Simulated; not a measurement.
## How far is this Cd4Te3Se from the hull?

The calculation used DFT PBE, scalar-relativistic, plane waves, PAW. Settings: cutoff 420 eV, Γ-centred meshes spaced at most about 0.3 Å⁻¹ (2π included), Gaussian smearing. No spin polarisation.

Energies over the elements count from the elements' standard structures at the same level, with no fitted energy shifts.

Temperature and zero-point effects are left out. These runs have no spin–orbit coupling, which can matter for Te. The reference forms of Se and Te are held partly by dispersion forces, which this level lacks.

The competitors are the elements and 8 reference phases of this chemical system (from databases or known types: Cd2TeSe, Cd4Te3Se, Cd4TeSe3, CdSe, CdSe2, CdTe, TeSe, TeSe2), relaxed at the same level; other known phases may be missing.

The candidate was reached from: Te and Se ordered on zinc blende sites.

```
Cd Te Se
1.0
     4.61101    0.00000    0.00000
     0.00000    4.61101    0.00000
     0.00000    0.00000   12.99241
Cd Te Se
4 3 1
Cartesian
  2.3055 0.0000 8.1818
  0.0000 2.3055 11.5394
  2.3055 0.0000 1.4530
  0.0000 2.3055 4.8106
  2.3055 2.3055 3.1301
  0.0000 0.0000 6.4962
  2.3055 2.3055 9.8623
  0.0000 0.0000 0.0000
```

The lowest competing mixture at this composition:

```csv
phase,space group,source,share of atoms,ΔE_f (eV/atom)
CdSe,F-43m (No. 216),Materials Project,0.2500,-0.633
CdTe,F-43m (No. 216),COD,0.7500,-0.464
```

Q: What are the hull's energy here, the candidate's formation energy and its margin?

A: The hull lies at -0.506 eV/atom, the weighted sum of the last column. The candidate has -0.498 eV/atom, which is 8 meV/atom above it (9 meV/atom from unrounded values). The candidate matches no cell in the subsets of the Crystallography Open Database and the Materials Project at hand. Such a margin is small enough for a metastable phase. Whether it is a true minimum wasn't tested by phonons.
